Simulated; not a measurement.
The calculation used DFT PBE, scalar-relativistic, plane waves, PAW. Settings: cutoff 420 eV, Γ-centred meshes spaced at most about 0.3 Å⁻¹ (2π included), Gaussian smearing. No spin polarisation in the final relaxations.

These are static total energies at zero pressure.

Two relaxed structures of SnGe2Te3:

A.

```
CELL_PARAMETERS angstrom
4.33818 0.00000 0.00000
-2.16909 3.75697 0.00000
0.00000 0.00000 10.67282
ATOMIC_POSITIONS crystal
Sn 0.00000 0.00000 0.00000
Ge 0.33333 0.66667 0.65898
Ge 0.66667 0.33333 0.34102
Te 0.00000 0.00000 0.50000
Te 0.33333 0.66667 0.18287
Te 0.66667 0.33333 0.81713
```

B.

```
CELL_PARAMETERS angstrom
-2.17883 2.17883 9.22188
2.17883 -2.17883 9.22188
2.17883 2.17883 -9.22188
ATOMIC_POSITIONS crystal
Sn 0.00000 0.00000 0.00000
Ge 0.66857 0.66857 0.00000
Ge 0.33143 0.33143 0.00000
Te 0.82809 0.82809 0.00000
Te 0.50000 0.50000 0.00000
Te 0.17191 0.17191 0.00000
```

Problem. Which is lower in energy, and by how much?

Solution. A is lower, by 15 meV/atom. A has Sn and Ge ordered on rock salt sites, space group P-3m1 (No. 164), 29.0 Å³/atom and a gap of 0.27 eV on its mesh; B has Sn and Ge ordered on rock salt sites, space group I4/mmm (No. 139), 29.2 Å³/atom and a gap of 0.24 eV. In A, Sn has 6 Te at 3.18 Å; around Ge lie 6 Te at 3.02–3.03 Å; around Te on a site of symmetry -3m lie 6 Ge at 3.03 Å; 1 more site not described. In B, Sn is surrounded by 6 Te at 3.08–3.17 Å; Ge has 6 Te at 2.94–3.11 Å; around Te on a site of symmetry 4mm lie 5 Ge at 2.94–3.08 Å and 1 Sn at 3.17 Å; 1 more site not described. Both come from invented guesses. A third cell relaxed alike, in P3m1, lies 8 meV/atom below the lower of the two.

Spin–orbit coupling, which can matter for Te, is left out. Kohn–Sham gaps at this level usually fall short of measured ones. The missing spin–orbit coupling can work the other way here. Cells relaxed within their symmetry can be saddle points.

Cost: 3 of the runs behind this (PBE cell relaxation; inputs of 6 atoms) needed 5.7 to 15 min of wall time each, on one thread of AMD EPYC (Zen 3). Launch command: `dft run input.yaml --threads 1 --pin off --max-ram 2560MiB --backend cpu --events-out ev --progress --plain --runs-dir out`. The hosts were shared, so the times are rough. The program was a development build.
